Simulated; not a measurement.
# RuN: pressure up to the limit of the methods

How does RuN (zincblende type) answer strong compression? The runs shown use PAW. Its runs: cell relaxed at zero pressure (PAW); volume scaled by 1 (PAW); volume scaled by 0.9 (PAW and PAW (partial_waves polarizable)); volume scaled by 0.8 (PAW); volume scaled by 0.7 (PAW); volume scaled by 0.6 (PAW); volume scaled by 0.5 (PAW); volume scaled by 0.4 (PAW and PAW (partial_waves polarizable)).

Method: DFT, LDA, PAW with the program's default frozen-core files, scalar-relativistic.

## 1. Starting point

The structure is cubic, space group F-43m (No. 216). The conventional cell has a = 4.323 Å, b = 4.323 Å, c = 4.323 Å, α = 90.00°, β = 90.00°, γ = 90.00°. Ru (site symmetry -43m) has 4 N at 1.87 Å as nearest neighbours. N (site symmetry -43m) is surrounded by 4 Ru at 1.87 Å.

Coordinates:

```cif
data_structure
_symmetry_space_group_name_H-M 'P 1'
_symmetry_Int_Tables_number 1
_cell_length_a 3.0570
_cell_length_b 3.0570
_cell_length_c 3.0570
_cell_angle_alpha 60.000
_cell_angle_beta 60.000
_cell_angle_gamma 60.000
_cell_volume 20.20
loop_
_atom_site_label
_atom_site_type_symbol
_atom_site_fract_x
_atom_site_fract_y
_atom_site_fract_z
_atom_site_occupancy
Ru1 Ru 0.00000 0.00000 0.00000 1
N1 N 0.25000 0.25000 0.25000 1
```

Whether this phase is the stable one at these pressures isn't tested.

Atoms are numbered in the order of the input: Ru1, N2.

## 2. Cell relaxed at zero pressure, PAW

File input.yaml:

```yaml
crystal:
  lattice:
    - [0.0, 2.1615986875, 2.1615986875]
    - [2.1615986875, 0.0, 2.1615986875]
    - [2.1615986875, 2.1615986875, 0.0]
  atoms:
    - { symbol: Ru, position: [0.0, 0.0, 0.0] }
    - { symbol: "N", position: [0.25, 0.25, 0.25] }
kpoints:
  mp_grid: { grid: [17, 17, 17] }
scf:
  occupations: { method: fermi_dirac, width: 0.1 }
hamiltonian:
  xc: lda
  pseudopotentials: { kind: paw }
output:
  forces: true
  stress: true
relax:
  f_tol: 0.005
  max_steps: 40
  cell: {}
```

Started as:

```sh
$ dft run input.yaml --threads 1 --pin off --max-ram 2048MiB --backend cpu --events-out ev --progress --plain --runs-dir out
```

Log, cut to the lines that bear on the results:

```text
[...]
Pseudopotentials: kind: paw
Pseudopotential: Ru, paw, valence charge 16, recommended cutoff 420 eV (normal)
Pseudopotential: N, paw, valence charge 5, recommended cutoff 420 eV (normal)
Functional definition: SPW92
[...]
Crystal: 2 atoms, lattice volume = 20.200 Å³
Basis set: ecut = 420 eV, 411 PW (Γ)
Bands: 15, of which v1, the nominal top of the filled ones, is band 11 counted from 1 (10 counted from 0)
Symmetry: 24 space group operations
Space group: F-43m (ITA 216), of the structure as read, at distance tolerance 2.7e-5 Å
k-points: 165 of 4913 (time reversal used)
[...]
SCF iter   1: F=—  HF=-6131.639368 eV  |F-HF|=—  |Δ(HF+E_count)|=         —  Δρ=1.14e-2  dr2=1.77e-2  ethr=1.77e-3  ⟨swp⟩=5.0  Hψ=13720  notcnv=0
[...]
relax step   1: F+E_penalty+E_count = -6131.63563588 eV  Δ(F+E_penalty+E_count) = +0.000e0 eV  max|allowed force component| = 1.133e-16 eV/Å  Δτ_max = 0.0000 Å  P = +38.876 GPa  Ω = 20.200 Å³  (6 SCF iters, dr2 threshold 1.00e-7 eV, accepted)
[...]
relax step   3: F+E_penalty+E_count = -6131.86106010 eV  Δ(F+E_penalty+E_count) = -2.809e-3 eV  max|allowed force component| = 9.180e-17 eV/Å  Δτ_max = 0.0000 Å  P = +0.598 GPa  Ω = 22.248 Å³  energy of the carried Pulay correction = -7.182e-3 eV  (6 SCF iters, dr2 threshold 2.00e-7 eV, accepted)
[...]
relax step   4: F+E_penalty+E_count = -6131.86100205 eV  Δ(F+E_penalty+E_count) = +5.805e-5 eV  max|allowed force component| = 7.532e-17 eV/Å  Δτ_max = 0.0000 Å  P = +0.012 GPa  Ω = 22.289 Å³  energy of the carried Pulay correction = -7.317e-3 eV  (6 SCF iters, dr2 threshold 2.00e-7 eV, accepted)
[...]
SCF iter   1: F=—  HF=-6131.872958 eV  |F-HF|=—  |Δ(HF+E_count)|=         —  Δρ=8.85e-4  dr2=3.14e-5  ethr=2.05e-7  ⟨swp⟩=3.0  Hψ=19258  notcnv=0
```

## 3. More of the same log: cell relaxed at zero pressure

The log, continued, cut to the lines that bear on the results:

```text
SCF iter   2: F=—  HF=-6131.872963 eV  |F-HF|=—  |Δ(HF+E_count)|=   5.55e-6  Δρ=4.06e-4  dr2=4.94e-6  ethr=1.50e-7  ⟨swp⟩=2.1  Hψ=3202  notcnv=0
[...]
relax step   5: F+E_penalty+E_count = -6131.87296636 eV  Δ(F+E_penalty+E_count) = -1.196e-2 eV  max|allowed force component| = 6.679e-17 eV/Å  Δτ_max = 0.0000 Å  P = +0.789 GPa  Ω = 22.289 Å³  stress off target by 7.89e-1 GPa  SCF on the basis re-selected at this cell (its energy is not [...]
relax step   6: F+E_penalty+E_count = -6131.87291618 eV  Δ(F+E_penalty+E_count) = +5.018e-5 eV  max|allowed force component| = 7.040e-17 eV/Å  Δτ_max = 0.0000 Å  P = +0.029 GPa  Ω = 22.344 Å³  energy of the carried Pulay correction = -1.895e-4 eV  (6 SCF iters, dr2 threshold 2.00e-7 eV, accepted)
[...]
Fermi energy:    17.255649 eV
[...]
--- Forces (eV/Å), atoms counted from 1 ---
  atom   1  Ru     0.00000000    -0.00000000    -0.00000000
  atom   2  N     -0.00000000     0.00000000    -0.00000000
[...]
--- Stress (GPa, compression-positive) ---
        0.033197       0.000000       0.000000
        0.000000       0.033197      -0.000000
        0.000000       0.000000       0.033197
  P = ⅓ Tr σ = 0.0332 GPa (0.332 kbar)
--- Relaxed structure (5 steps of the walk, 5 accepted, 2 SCFs on fresh bases) ---
  F+E_penalty+E_count = -6131.87307294 eV   max|allowed force component| = 8.283e-17 eV/Å   (the final SCF, on the basis selected at the relaxed cell)
  cell:  # Å, volume = 22.3436 Å³
    - [2.5476860164477963e-34, 2.235499447352807, 2.235499447352807]
    - [2.235499447352807, -1.7642725663900984e-33, 2.235499447352807]
    - [2.235499447352807, 2.235499447352807, -4.71958834546954e-33]
  atoms:
    - { symbol: Ru, position: [8.018773142174717e-34, -1.0543201723970461e-33, -5.3458487614498105e-34] }
    - { symbol: N, position: [0.25, 0.25, 0.25] }
```

Run time: 32 s. Hardware: 1 thread of Arm Neoverse V1, shared host; peak memory 0.38 GiB.

Step by step:

```
step  energy from step 1 (eV/cell)  largest force component (eV/Å)  pressure (GPa)  volume (Å³)
   1                        0.0000                          0.0000           38.88        20.20
   2                       -0.2226                          0.0000            4.22        22.01
   3                       -0.2254                          0.0000            0.60        22.25
   4                       -0.2254                          0.0000            0.01        22.29
   5                       -0.2373                          0.0000            0.79        22.29
   6                       -0.2373                          0.0000            0.03        22.34
   7                       -0.2374                          0.0000            0.03        22.34
```

Step 1 is the start. Steps 5, 7 repeat the geometry before on a plane-wave basis chosen anew for that cell, so the energy can jump there without any move; the table keeps such jumps.

| input's cell | before | after | change |
| --- | --- | --- | --- |
| a (Å) | 3.057 | 3.161 | +3.4 % |
| b (Å) | 3.057 | 3.161 | +3.4 % |
| c (Å) | 3.057 | 3.161 | +3.4 % |
| volume (Å³/atom) | 10.10 | 11.17 | +10.6 % |

## 4. Volume scaled by 1, PAW

File input.yaml:

```yaml
crystal:
  lattice:
    - [0.0, 2.2354994474, 2.2354994474]
    - [2.2354994474, 0.0, 2.2354994474]
    - [2.2354994474, 2.2354994474, 0.0]
  atoms:
    - { symbol: Ru, position: [0.0, 0.0, 0.0] }
    - { symbol: "N", position: [0.25, 0.25, 0.25] }
kpoints:
  mp_grid: { grid: [17, 17, 17] }
  band_path:
    path:
      - [0.0, 0.0, 0.0]
      - [-0.5, -0.5, 0.0]
      - [-0.375, -0.375, 0.25]
      - [-0.375, 0.0, 0.375]
      - [0.0, 0.0, 0.0]
      - [0.0, 0.0, 0.5]
      - [-0.5, -0.25, 0.25]
      - [-0.5, -0.5, 0.0]
    npoints: 8
scf:
  occupations: { method: fermi_dirac, width: 0.1 }
hamiltonian:
  xc: lda
  pseudopotentials: { kind: paw }
output:
  forces: true
  stress: true
  eigenvalues: true
  populations: true
  dos: { projected: true, de: 0.2, e_range: [-14, 8] }
```

Started as:

```sh
$ dft run input.yaml --threads 1 --pin off --max-ram 2048MiB --backend cpu --events-out ev --progress --plain --runs-dir out
```

Log:

```text
Engine: dft
[... 4 set-up lines as earlier in the session ...]
  exchange = slater_x
  correlation = pw_c
Crystal: 2 atoms, lattice volume = 22.344 Å³
Basis set: ecut = 420 eV, 411 PW (Γ)
Bands: 15, of which v1, the nominal top of the filled ones, is band 11 counted from 1 (10 counted from 0)
[... 1 set-up line as earlier in the session ...]
Space group: F-43m (ITA 216), of the structure as read, at distance tolerance 2.8e-5 Å
k-points: 165 of 4913 (time reversal used)
Non-local potential: Ru, projectors of the file, l = 0: 3, l = 1: 2, l = 2: 2, l = 3: 1
Non-local potential: N, projectors of the file, l = 0: 2, l = 1: 2, l = 2: 1
PAW form: soft (Blöchl's): semilocal exchange-correlation on the pseudo side does not see the compensation charge
PAW frozen core: Ru, regenerated for the run's functional, and the local potential with it (the file was generated under x = pbe(κ = 0.804, μ = 0.2195149727645171), c = pbe(β = 0.06672455060314922))
PAW frozen core: N, regenerated for the run's functional, and the local potential with it (the file was generated under x = pbe(κ = 0.804, μ = 0.2195149727645171), c = pbe(β = 0.06672455060314922))
PAW one-centre angular grid: Ru, 590 points (default); XC on 64 Gauss nodes
PAW one-centre angular grid: N, 110 points (default); XC on 64 Gauss nodes
Initial density: superposition of atomic densities (neutral atoms: chi_scale 0, normalization atom), corrected by the library's trained network
Initial wavefunctions: pseudopotential atomic-orbital guess
Functional: x = slater, c = lda
SCF iter   1: F=—  HF=-6131.876574 eV  |F-HF|=—  |Δ(HF+E_count)|=         —  Δρ=1.13e-2  dr2=1.63e-2  ethr=1.77e-3  ⟨swp⟩=5.0  Hψ=13667  notcnv=0
preconditioner: auto → none  [metal: Δε(μ)=0.026 eV  Ē_g=11.498 eV  σ=0.100 eV  W_gap=0.06  n_scr=8 (ndim 8)  ℏωp=28.3 eV  f_vac=0.006  D(μ)=1.20/eV (n_scr^D=14)  sad-step TF]
SCF iter   2: F=—  HF=-6131.874094 eV  |F-HF|=—  |Δ(HF+E_count)|=   2.48e-3  Δρ=6.50e-3  dr2=6.34e-3  ethr=7.78e-5  ⟨swp⟩=1.7  Hψ=3917  notcnv=0
SCF iter   3: F=—  HF=-6131.873124 eV  |F-HF|=—  |Δ(HF+E_count)|=   9.70e-4  Δρ=9.28e-4  dr2=1.53e-4  ethr=3.02e-5  ⟨swp⟩=2.0  Hψ=3226  notcnv=0
SCF iter   4: F=—  HF=-6131.873074 eV  |F-HF|=—  |Δ(HF+E_count)|=   5.02e-5  Δρ=1.91e-4  dr2=4.43e-6  ethr=7.30e-7  ⟨swp⟩=2.2  Hψ=4208  notcnv=0
SCF iter   5: F=—  HF=-6131.873073 eV  |F-HF|=—  |Δ(HF+E_count)|=   7.59e-7  Δρ=3.10e-5  dr2=1.41e-7  ethr=2.11e-8  ⟨swp⟩=2.0  Hψ=4111  notcnv=0
SCF iter   6: F=-6131.873073 eV  HF=-6131.873073 eV  |F-HF|=9.00e-11  |Δ(HF+E_count)|=   3.56e-8  Δρ=2.31e-6  dr2=4.36e-10  ethr=4.76e-10  ⟨swp⟩=5.0  Hψ=10899  notcnv=0
SCF 1 converged in 6 iterations: F = -6131.873073 eV  dr2 = 4.36e-10
NSCF: frozen V_eff on 57 k-points
SCF converged after 6 iterations
Free energy (F): -6131.873073 eV
Harris-Foulkes:  -6131.873073 eV  (|F-HF|=9.00e-11)
Internal energy: -6131.832947 eV  (E = F + TS)
E sigma→0 (E₀):  -6131.853010 eV
Entropy (-TS):   -0.040126 eV (-20.063 meV/atom)
Fermi energy:    17.255642 eV
--- Per-component energies (eV) ---
  E_band       = -123.314073
  E_kinetic    = 645.546829
  E_local      = -1765.750717  (includes V_loc(G=0)·N_el)
  E_nonlocal   = 397.986704
  E_hartree    = 579.001760
  E_xc         = -247.954231
  E_vxc        = -313.541623  (∫ρ·V_xc dr)
  E_paw        = -3460.018780  (= ΣΔE_a)
  E_vpaw       = -245.557996  (= ΣTr[D̂ρ^β])
  E_aug_tail   = -0.000202  (compensation charges beyond the density's cutoff)
  E_ewald      = -2281.296039
  E_core_change = 0.651729  (= ΣΔE_core)
  E_smearing   = -0.040126  (= −TS)
  E_closure    = -0.000000  (closes the sum)
  Σ components = -6131.873073   (vs F -6131.873073, Δ=0.00e0)
--- Forces (eV/Å), atoms counted from 1 ---
  atom   1  Ru     0.00000000     0.00000000     0.00000000
  atom   2  N      0.00000000     0.00000000    -0.00000000
  max |Σ_I F_I| component: 2.59e-16 eV/Å
--- Stress (GPa, compression-positive) ---
        0.033177       0.000000       0.000000
        0.000000       0.033177      -0.000000
        0.000000      -0.000000       0.033177
  P = ⅓ Tr σ = 0.0332 GPa (0.332 kbar)
--- Band table (eV; the first three rows and the last of 165) ---
  k-point 0: bands = ["-55.8937", "-25.9055", "-25.9055", "-25.9055", "0.2529", "9.7941", "9.7941", "9.7941", "15.5215", "15.5215", "18.5693", "21.8724", "21.8724", "21.8724", "32.2142"]
  k-point 1: bands = ["-55.8929", "-25.9149", "-25.9069", "-25.9069", "0.2935", "9.7609", "9.8246", "9.8246", "15.4966", "15.4966", "18.7262", "21.7579", "21.8658", "21.8658", "31.6040"]
  k-point 2: bands = ["-55.8904", "-25.9417", "-25.9108", "-25.9108", "0.4089", "9.6866", "9.9116", "9.9116", "15.4378", "15.4378", "19.1373", "21.4660", "21.8292", "21.8292", "30.3285"]
  k-point 164: bands = ["-55.8598", "-26.1166", "-26.0615", "-26.0047", "1.6526", "9.8761", "11.3263", "12.2153", "14.1940", "15.3805", "16.9737", "18.3021", "19.9410", "27.5974", "28.6308"]
--- Löwdin populations: 2 sites ---
  site symbol       q [e]
     0     Ru     15.3838
     1      N      5.5038
  spilling = 0.005354 (of n_electrons = 21.000000)
```

Run time: 7.5 s. Hardware: 1 thread of Arm Neoverse V1, shared host; peak memory 0.34 GiB.

Read from it: pressure 0.03 GPa; no gap.

Levels at the path's labelled points, in eV from the Fermi level:

```
point  band 8  band 9  band 10  band 11  band 12  band 13  band 14
    Γ   -7.46   -1.73    -1.73     1.31     4.62     4.62     4.62
    X   -4.96   -2.99    -0.63     0.32     0.68     0.68     9.46
    U   -5.03   -3.51    -1.37    -0.23     1.66     1.92     9.84
    K   -5.03   -3.51    -1.37    -0.23     1.66     1.92     9.84
    Γ   -7.46   -1.73    -1.73     1.31     4.62     4.62     4.62
    L   -6.74   -1.19    -1.19    -0.79     2.72     2.72     6.39
    W   -5.07   -3.02    -1.94    -0.29     1.02     2.69    10.40
    X   -4.96   -2.99    -0.63     0.32     0.68     0.68     9.46
```

States per cell in windows of 1 eV (zero at the Fermi level; grid of 0.20 eV, so sharp peaks spill over the borders):

```
from  to  total  Ru 4d  N 2p
  -9  -8   0.13   0.05  0.07
  -8  -7   1.79   0.73  0.94
  -7  -6   2.53   1.06  1.38
  -6  -5   1.33   0.40  0.88
  -5  -4   0.22   0.05  0.15
  -4  -3   0.18   0.15  0.02
  -3  -2   1.41   1.21  0.11
  -2  -1   2.10   1.98  0.10
  -1   0   1.21   0.95  0.16
   0   1   0.64   0.38  0.20
   1   2   1.09   0.68  0.25
   2   3   1.81   0.96  0.62
   3   4   1.10   0.57  0.44
   4   5   0.68   0.30  0.28
```

## 5. Volume scaled by 0.9, PAW

File input.yaml:

```yaml
crystal:
  lattice:
    - [0.0, 2.1583509857, 2.1583509857]
    - [2.1583509857, 0.0, 2.1583509857]
    - [2.1583509857, 2.1583509857, 0.0]
  atoms:
    - { symbol: Ru, position: [0.0, 0.0, 0.0] }
    - { symbol: "N", position: [0.25, 0.25, 0.25] }
kpoints:
  mp_grid: { grid: [17, 17, 17] }
scf:
  occupations: { method: fermi_dirac, width: 0.1 }
hamiltonian:
  xc: lda
  pseudopotentials: { kind: paw }
output:
  forces: true
  stress: true
  eigenvalues: true
  populations: true
```

Started as:

```sh
$ dft run input.yaml --threads 1 --pin off --max-ram 2048MiB --backend cpu --events-out ev --progress --plain --runs-dir out
```

Log, cut to the lines that bear on the results:

```text
[...]
[... 4 set-up lines as earlier in the session ...]
[...]
Crystal: 2 atoms, lattice volume = 20.109 Å³
Basis set: ecut = 420 eV, 411 PW (Γ)
Bands: 15, of which v1, the nominal top of the filled ones, is band 11 counted from 1 (10 counted from 0)
[... 2 set-up lines as earlier in the session ...]
k-points: 165 of 4913 (time reversal used)
[...]
SCF iter   1: F=—  HF=-6131.616815 eV  |F-HF|=—  |Δ(HF+E_count)|=         —  Δρ=1.15e-2  dr2=1.81e-2  ethr=1.77e-3  ⟨swp⟩=5.0  Hψ=13732  notcnv=0
[...]
SCF iter   6: F=-6131.612999 eV  HF=-6131.612999 eV  |F-HF|=1.46e-11  |Δ(HF+E_count)|=   5.00e-8  Δρ=3.04e-6  dr2=6.24e-10  ethr=4.76e-10  ⟨swp⟩=5.1  Hψ=10360  notcnv=0
[...]
SCF converged after 6 iterations
Free energy (F): -6131.612999 eV
[...]
E sigma→0 (E₀):  -6131.593697 eV
Entropy (-TS):   -0.038604 eV (-19.302 meV/atom)
Fermi energy:    19.843423 eV
[...]
--- Forces (eV/Å), atoms counted from 1 ---
  atom   1  Ru     0.00000000     0.00000000     0.00000000
  atom   2  N      0.00000000     0.00000000     0.00000000
[...]
--- Stress (GPa, compression-positive) ---
       41.023243       0.000000       0.000000
        0.000000      41.023243      -0.000000
        0.000000      -0.000000      41.023243
  P = ⅓ Tr σ = 41.0232 GPa (410.232 kbar)
--- Band table (eV; the first three rows and the last of 165) ---
  k-point 0: bands = ["-53.5241", "-23.5336", "-23.5336", "-23.5336", "1.9728", "11.4165", "11.4165", "11.4165", "17.8171", "17.8171", "21.1771", "24.9808", "24.9808", "24.9808", "35.5219"]
[...]
--- Löwdin populations: 2 sites ---
  site symbol       q [e]
     0     Ru     15.4066
     1      N      5.4749
  spilling = 0.005644 (of n_electrons = 21.000000)
```

Run time: 6.4 s. Hardware: 1 thread of Arm Neoverse V1, shared host; peak memory 0.33 GiB.

In short: pressure 41.02 GPa; no gap.

## 6. Volume scaled by 0.9, PAW (partial_waves polarizable)

input.yaml, as its differences from that of step 5:

```diff
@@ -14,3 +14,3 @@
   xc: lda
-  pseudopotentials: { kind: paw }
+  pseudopotentials: { kind: paw, partial_waves: polarizable }
 output:
@@ -19,2 +19 @@
   eigenvalues: true
-  populations: true
```

Started as:

```sh
$ dft run input.yaml --threads 1 --pin off --max-ram 2048MiB --backend cpu --events-out ev --progress --plain --runs-dir out
```

Log, cut to the lines that bear on the results:

```text
[...]
[... 4 set-up lines as earlier in the session ...]
[...]
Crystal: 2 atoms, lattice volume = 20.109 Å³
Basis set: ecut = 420 eV, 411 PW (Γ)
Bands: 15, of which v1, the nominal top of the filled ones, is band 11 counted from 1 (10 counted from 0)
[... 2 set-up lines as earlier in the session ...]
k-points: 165 of 4913 (time reversal used)
[...]
Partial waves of N: polarizable
Partial waves of Ru: polarizable
SCF iter   1: F=—  HF=-6131.616861 eV  |F-HF|=—  |Δ(HF+E_count)|=         —  Δρ=1.15e-2  dr2=1.81e-2  ethr=1.77e-3  ⟨swp⟩=5.0  Hψ=13732  notcnv=0
[...]
SCF iter   6: F=-6131.613039 eV  HF=-6131.613039 eV  |F-HF|=1.27e-11  |Δ(HF+E_count)|=   5.02e-8  Δρ=3.05e-6  dr2=6.28e-10  ethr=4.76e-10  ⟨swp⟩=5.1  Hψ=10360  notcnv=0
[...]
SCF converged after 6 iterations
Free energy (F): -6131.613039 eV
[...]
E sigma→0 (E₀):  -6131.593738 eV
Entropy (-TS):   -0.038603 eV (-19.302 meV/atom)
Fermi energy:    19.843422 eV
[...]
--- Forces (eV/Å), atoms counted from 1 ---
  atom   1  Ru     0.00000000     0.00000000     0.00000000
  atom   2  N      0.00000000     0.00000000     0.00000000
[...]
--- Stress (GPa, compression-positive) ---
       41.021586       0.000000       0.000000
        0.000000      41.021586      -0.000000
        0.000000      -0.000000      41.021586
  P = ⅓ Tr σ = 41.0216 GPa (410.216 kbar)
--- Band table (eV; the first three rows and the last of 165) ---
  k-point 0: bands = ["-53.5241", "-23.5336", "-23.5336", "-23.5336", "1.9728", "11.4165", "11.4165", "11.4165", "17.8171", "17.8171", "21.1771", "24.9808", "24.9808", "24.9808", "35.5220"]
[...]
```

It took 4.9 s on 1 thread of Arm Neoverse V1, shared host; peak memory 0.37 GiB.

Result: pressure 41.02 GPa; no gap.

## 7. Volume scaled by 0.8, PAW

File input.yaml:

```yaml
crystal:
  lattice:
    - [0.0, 2.0752538545, 2.0752538545]
    - [2.0752538545, 0.0, 2.0752538545]
    - [2.0752538545, 2.0752538545, 0.0]
  atoms:
    - { symbol: Ru, position: [0.0, 0.0, 0.0] }
    - { symbol: "N", position: [0.25, 0.25, 0.25] }
kpoints:
  mp_grid: { grid: [17, 17, 17] }
scf:
  occupations: { method: fermi_dirac, width: 0.1 }
hamiltonian:
  xc: lda
  pseudopotentials: { kind: paw }
output:
  forces: true
  stress: true
  eigenvalues: true
  populations: true
```

Started as:

```sh
$ dft run input.yaml --threads 1 --pin off --max-ram 2048MiB --backend cpu --events-out ev --progress --plain --runs-dir out
```

Log, cut to the lines that bear on the results:

```text
[...]
[... 4 set-up lines as earlier in the session ...]
[...]
Crystal: 2 atoms, lattice volume = 17.875 Å³
Basis set: ecut = 420 eV, 339 PW (Γ)
Bands: 15, of which v1, the nominal top of the filled ones, is band 11 counted from 1 (10 counted from 0)
[... 1 set-up line as earlier in the session ...]
Space group: F-43m (ITA 216), of the structure as read, at distance tolerance 2.6e-5 Å
k-points: 165 of 4913 (time reversal used)
[...]
SCF iter   1: F=—  HF=-6130.597708 eV  |F-HF|=—  |Δ(HF+E_count)|=         —  Δρ=1.54e-2  dr2=4.16e-2  ethr=1.77e-3  ⟨swp⟩=5.0  Hψ=13911  notcnv=0
[...]
SCF iter   6: F=-6130.588489 eV  HF=-6130.588489 eV  |F-HF|=4.17e-10  |Δ(HF+E_count)|=   7.62e-8  Δρ=4.54e-6  dr2=1.04e-9  ethr=4.76e-10  ⟨swp⟩=5.2  Hψ=11171  notcnv=0
[...]
SCF converged after 6 iterations
Free energy (F): -6130.588489 eV
[...]
E sigma→0 (E₀):  -6130.569838 eV
Entropy (-TS):   -0.037302 eV (-18.651 meV/atom)
Fermi energy:    23.049946 eV
[...]
--- Forces (eV/Å), atoms counted from 1 ---
  atom   1  Ru     0.00000000     0.00000000     0.00000000
  atom   2  N      0.00000000     0.00000000     0.00000000
[...]
--- Stress (GPa, compression-positive) ---
      112.598639       0.000000       0.000000
        0.000000     112.598639      -0.000000
        0.000000      -0.000000     112.598639
  P = ⅓ Tr σ = 112.5986 GPa (1125.986 kbar)
--- Band table (eV; the first three rows and the last of 165) ---
  k-point 0: bands = ["-50.6284", "-20.6169", "-20.6169", "-20.6169", "4.1648", "13.4194", "13.4194", "13.4194", "20.6362", "20.6362", "24.3483", "28.7661", "28.7661", "28.7661", "39.6171"]
[...]
--- Löwdin populations: 2 sites ---
  site symbol       q [e]
     0     Ru     15.4373
     1      N      5.4369
  spilling = 0.005990 (of n_electrons = 21.000000)
```

It took 5.9 s on 1 thread of Arm Neoverse V1, shared host; peak memory 0.32 GiB.

This run gives: pressure 112.60 GPa; no gap.

[end of part 1 of 2]
